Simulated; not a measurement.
Input

```yaml
crystal:
  lattice:
    - [-1.4243177237, 1.4243177237, 1.4243177237]
    - [1.4243177237, -1.4243177237, 1.4243177237]
    - [1.4243177237, 1.4243177237, -1.4243177237]
  atoms:
    - { symbol: Cr, position: [0.0, 0.0, 0.0] }
hamiltonian:
  xc: pbe
  pseudopotentials:
    kind: paw
    paw:
      Cr: "pseudopotentials/Cr.paw"
basis:
  ecutwfc: 420
  fft_grid_basis: typed
kpoints:
  mp_grid: { grid: [15, 15, 15], shift: [0, 0, 0] }
magnetization:
  spin_polarized: false
scf:
  occupations: { method: gaussian, width: 0.01 }
  lower_state_search: "off"
output:
  stress: true
```

Terminal output

```
Engine: dft, x86_64-unknown-linux-gnu
Pseudopotentials: kind: paw
Pseudopotential: Cr, paw, valence charge 14, recommended cutoff 420 eV (normal) 
Functional definition: PBE
  parameter kappa = 0.804
  parameter beta = 0.06672455060314922
  exchange = pbe_x(kappa = kappa, mu = beta*pi^2/3)
  correlation = pbe_c(beta = beta)
Crystal: 1 atoms, lattice volume = 11.558 Å³
Basis set: ecut = 420 eV, 225 PW (Γ)
Bands: 11, of which v1, the nominal top of the filled ones, is band 7 counted from 1 (6 counted from 0)
Symmetry: 48 space group operations
Space group: Im-3m (ITA 229), of the structure as read, at distance tolerance 2.3e-5 Å
k-points: 120 of 3375
Non-local potential: Cr, projectors of the file, l = 0: 3, l = 1: 2, l = 2: 3, l = 3: 1
PAW form: soft (Blöchl's): semilocal exchange-correlation on the pseudo side does not see the compensation charge
PAW one-centre angular grid: Cr, 590 points (default); XC on 64 Gauss nodes
Initial density: superposition of atomic densities (neutral atoms: chi_scale 0, normalization atom), corrected by the library's trained network
Initial wavefunctions: pseudopotential atomic-orbital guess
Functional: x = pbe(κ = 0.804, μ = 0.2195149727645171), c = pbe(β = 0.06672455060314922)
SCF iter   1: F=—  HF=-3377.728085 eV  |F-HF|=—  |Δ(HF+E_count)|=         —  Δρ=2.73e-3  dr2=4.21e-4  ethr=1.77e-3  ⟨swp⟩=3.6  Hψ=6401  notcnv=0
SCF iter   2: F=—  HF=-3377.728370 eV  |F-HF|=—  |Δ(HF+E_count)|=   2.85e-4  Δρ=1.11e-3  dr2=3.78e-5  ethr=3.00e-6  ⟨swp⟩=2.1  Hψ=2737  notcnv=0  defer=3
SCF iter   3: F=—  HF=-3377.728509 eV  |F-HF|=—  |Δ(HF+E_count)|=   1.39e-4  Δρ=1.96e-4  dr2=4.06e-7  ethr=2.70e-7  ⟨swp⟩=2.2  Hψ=1716  notcnv=0  defer=3
iter 4 did not close the SCF: its close was put off for the readings that it lacked (scf_convergence_deferred on its scf_iter line)
SCF iter   4: F=-3377.728514 eV  HF=-3377.728514 eV  |F-HF|=5.74e-8  |Δ(HF+E_count)|=   5.63e-6  Δρ=3.11e-5  dr2=8.24e-8  ethr=2.90e-9  ⟨swp⟩=2.1  Hψ=2120  notcnv=0  defer=3
iter 5 did not close the SCF: its close was put off for the readings that it lacked (scf_convergence_deferred on its scf_iter line)
SCF iter   5: F=-3377.728514 eV  HF=-3377.728514 eV  |F-HF|=6.72e-9  |Δ(HF+E_count)|=   7.75e-9  Δρ=9.16e-6  dr2=7.49e-9  ethr=5.88e-10  ⟨swp⟩=2.2  Hψ=1570  notcnv=0  defer=3
SCF iter   6: F=-3377.728514 eV  HF=-3377.728514 eV  |F-HF|=2.05e-10  |Δ(HF+E_count)|=   1.33e-9  Δρ=1.63e-6  dr2=2.37e-10  ethr=5.35e-11  ⟨swp⟩=1.6  Hψ=3495  notcnv=0
SCF 1 converged in 6 iterations: F = -3377.728514 eV  dr2 = 2.37e-10
SCF converged after 6 iterations
Free energy (F): -3377.728514 eV
Harris-Foulkes:  -3377.728514 eV  (|F-HF|=2.05e-10)
Internal energy: -3377.728295 eV  (E = F + TS)
E sigma→0 (E₀):  -3377.728405 eV
Entropy (-TS):   -0.000219 eV (-0.219 meV/atom)
Fermi energy:    19.456540 eV
--- Per-component energies (eV) ---
  E_band       = -144.481818
  E_kinetic    = 343.491340
  E_local      = -1175.314536  (includes V_loc(G=0)·N_el)
  E_nonlocal   = 78.404728
  E_hartree    = 513.520153
  E_xc         = -140.276407
  E_vxc        = -178.994377  (∫ρ·V_xc dr)
  E_paw        = -1194.739900  (= ΣΔE_a)
  E_vpaw       = -239.110284  (= ΣTr[D̂ρ^β])
  E_aug_tail   = 0.000305  (compensation charges beyond the density's cutoff)
  E_ewald      = -1802.813979
  E_smearing   = -0.000219  (= −TS)
  E_closure    = 0.000000  (closes the sum)
  Σ components = -3377.728514   (vs F -3377.728514, Δ=0.00e0)
--- Stress (GPa, compression-positive) ---
       -0.277177      -0.000000       0.000000
       -0.000000      -0.277177      -0.000000
       -0.000000      -0.000000      -0.277177
  P = ⅓ Tr σ = -0.2772 GPa (-2.772 kbar)
```

Launched by

```sh
dft run input.yaml --threads 1 --pin off --max-ram 3584MiB --backend cpu --events-out ev --progress --plain --runs-dir out
```

On 1 thread of Intel(R) Xeon(R) Platinum 8259CL CPU @ 2.50GHz (Skylake/Cascade Lake) (shared host) this took about 1.4 s of wall time and 1.4 s of CPU time.
